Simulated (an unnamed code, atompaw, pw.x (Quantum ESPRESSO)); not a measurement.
**chlorine (Cl): does the PAW (atompaw) potential hold in the solid?**

atompaw 4.2.0.5 input, output lines left out:

```
Cl 17
GGA-PBE scalarrelativistic loggrid 1500 logderivrange -4 5 226
3 3 0 0 0 0
3 1 5
0 0 0
c
c
v
c
v
2
1.45 1.25 1.20 1.10
y
-0.85
n
y
2.15
n
y
0.25
y
0.7
n
custom polynom2 7 10 vanderbiltortho sinc
3 0 ultrasoft
1.40
1.40
1.45
1.45
1.45
1.45
```

Atomic tests: cutoffs needed: 18 Ry and 25 Ry (the cutoffs (Ry, on a coarse ladder) from which the occupation-weighted sum of valence levels, in a spherical-Bessel basis at the reference potential, stays within 10 and 1 mRy of its value at 400 Ry); ghost test: no extra level below or beside the all-electron valence levels (s, p, d, f tested) (spherical-Bessel basis up to 400 Ry, 20 bohr box); lowest eigenvalue of the overlap operator: 0.09 (s channel).

Crystal test: bcc Cl in pw.x 7.5, no spin, 13³ k-points, Fermi–Dirac smearing 0.01 Ry, cutoffs 40/400 Ry. The reference is all-electron LAPW (unnamed code) with the same functional, mesh and smearing; V0 and B0 come from Birch–Murnaghan fits to the pressures at five volumes. Errors are pseudo minus all-electron; Δ is the rms difference of the E(V) curves that follow from these fits, minima aligned, over ±6 % about the mean V0. Mesh and smearing are coarse, so the numbers serve the comparison and aren't converged zero-temperature values; the lattice is a test structure that the element need not adopt.

| V (Å³/atom) | P all-electron (GPa) | P pseudo (GPa) |
| --- | --- | --- |
| 20.830 | 1.44 | 1.42 |
| 21.378 | 0.56 | 0.55 |
| 21.926 | -0.18 | -0.20 |
| 22.474 | -0.81 | -0.82 |
| 23.022 | -1.34 | -1.35 |

All-electron: a0 = 3.519 Å (V0 = 21.78 Å³/atom), B0 = 28.3 GPa.

Pseudopotential: mean pressure error (GPa): -0.02; a0 (Å): 3.518; a0 error (%): -0.02; B0 error (%): +0.0; Δ (meV/atom): 0.1.

Task: At the middle volume, how do free energy and pressure move when the wave cutoff is lowered (ecutrho held at 400 Ry)?

Result:

```json
{"cutoff (Ry)": "18", "shift of F (meV/atom)": "+88.3", "shift of P (GPa)": "-3.20"}
{"cutoff (Ry)": "24", "shift of F (meV/atom)": "+5.8", "shift of P (GPa)": "-0.25"}
{"cutoff (Ry)": "32", "shift of F (meV/atom)": "+1.0", "shift of P (GPa)": "+0.01"}
```

The run at the middle volume (84 k-points, 5 iterations) took about 6.1 s on one core of a shared host (Intel(R) Xeon(R) 6975P-C, 192 threads, 378 GiB, load 41).
